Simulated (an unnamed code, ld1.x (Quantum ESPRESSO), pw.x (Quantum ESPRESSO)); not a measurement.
## C: does the PAW potential hold in the solid?

- Element: C (Z = 6)
- Generator: ld1.x (Quantum ESPRESSO) 7.5
- Type: PAW
- Functional: LDA (PW92)
- Relativity: scalar-relativistic
- Frozen core: [He]
- Valence charge: 4
- Reference configuration: 2s2 2p2
- Partial waves: 2s (bound): rcut 1.00, rcutus 1.30 bohr; 2s channel at 0.55 Ry: rcut 1.00, rcutus 1.30 bohr; 2p (bound): rcut 1.85, rcutus 2.35 bohr; 2p channel at 0.4 Ry: rcut 1.85, rcutus 2.35 bohr
- Local potential: all-electron potential smoothed inside 2.00 bohr (lloc = -2)
- Core correction: none
- Augmentation charge: BESSEL, radius 0.95 bohr

Atomic tests: cutoffs needed: 10 Ry and 15 Ry (the cutoffs (Ry, on a coarse ladder) from which the occupation-weighted sum of valence levels, in a spherical-Bessel basis at the reference potential, stays within 10 and 1 mRy of its value at 400 Ry); ghost test: no extra level below or beside the all-electron valence levels (s, p, d, f tested) (spherical-Bessel basis up to 400 Ry, 20 bohr box); configuration tests: test run stopped at test 2 of 9 (negative rho).

Crystal test: fcc C in pw.x 7.5, no spin, 18³ k-points, Fermi–Dirac smearing 0.01 Ry, cutoffs 40/320 Ry. The lattice is a test structure that the element need not adopt, and mesh and smearing are coarse.

pw.x input:

```
&control
  calculation='scf', prefix='x', pseudo_dir='./', outdir='./tmp', tstress=.true., disk_io='none'
/
&system
  ibrav=0, nat=1, ntyp=1, ecutwfc=40, ecutrho=320, nbnd=9,
  occupations='smearing', smearing='fd', degauss=0.01
/
&electrons
  conv_thr=1e-09, mixing_beta=0.4, electron_maxstep=70
/
ATOMIC_SPECIES
C 1.0 C.UPF
CELL_PARAMETERS angstrom
  0.00000000 1.51973911 1.51973911
  1.51973911 0.00000000 1.51973911
  1.51973911 1.51973911 0.00000000
ATOMIC_POSITIONS crystal
C 0.0000 0.0000 0.0000
K_POINTS automatic
18 18 18 0 0 0
```

```bash
pw.x < C.scf.in > C.scf.out
```

Task: How does the run end?

Result: It converges; the pressure is 17.62 GPa against -3.87 GPa from all-electron LAPW. The largest radius (2.35 bohr) exceeds half the bond length (2.03 bohr), so the spheres overlap, which is one possible source of error among others. This is a poor potential for the solid. Atomic configuration tests: test run stopped at test 2 of 9 (negative rho). The log shows:

```
     lattice parameter (alat)  =       4.0615  a.u.
     unit-cell volume          =      47.3733 (a.u.)^3
     number of electrons       =         4.00
     number of Kohn-Sham states=            9
     kinetic-energy cutoff     =      40.0000  Ry
     charge density cutoff     =     320.0000  Ry
     scf convergence threshold =      1.0E-09
     Exchange-correlation= SLA  PW   NOGX NOGC
     number of k points=   195  Fermi-Dirac smearing, width (Ry)=  0.0100
     iteration #  1     ecut=    40.00 Ry     beta= 0.40
     total energy              =     -17.45684522 Ry
     estimated scf accuracy    <       0.01743289 Ry
     iteration #  2     ecut=    40.00 Ry     beta= 0.40
     total energy              =     -17.46130002 Ry
     estimated scf accuracy    <       0.00634993 Ry
     iteration #  3     ecut=    40.00 Ry     beta= 0.40
     total energy              =     -17.46136857 Ry
     estimated scf accuracy    <       0.00000148 Ry
     iteration #  4     ecut=    40.00 Ry     beta= 0.40
     total energy              =     -17.46136916 Ry
     estimated scf accuracy    <       0.00000004 Ry
     iteration #  5     ecut=    40.00 Ry     beta= 0.40
     total energy              =     -17.46136921 Ry
     estimated scf accuracy    <       0.00000001 Ry
     iteration #  6     ecut=    40.00 Ry     beta= 0.40
     the Fermi energy is    10.4620 ev
!    total energy              =     -17.46136923 Ry
     estimated scf accuracy    <          1.3E-10 Ry
     smearing contrib. (-TS)   =      -0.00171679 Ry
     The total energy is F=E-TS. E is the sum of the following terms:
     one-electron contribution =       5.01121707 Ry
     hartree contribution      =       0.78465581 Ry
     xc contribution           =      -3.37899594 Ry
     ewald contribution        =     -12.77168961 Ry
     one-center paw contrib.   =      -7.10483977 Ry
     convergence has been achieved in   6 iterations
          total   stress  (Ry/bohr**3)                   (kbar)     P=      176.23
     Message from routine punch:
     Nothing written, as per user request (disk_io='none')
```

Timing: one of the runs behind this took 0.47 s of wall time on one thread of Arm Neoverse V2. The machine was shared, so the time is rough.
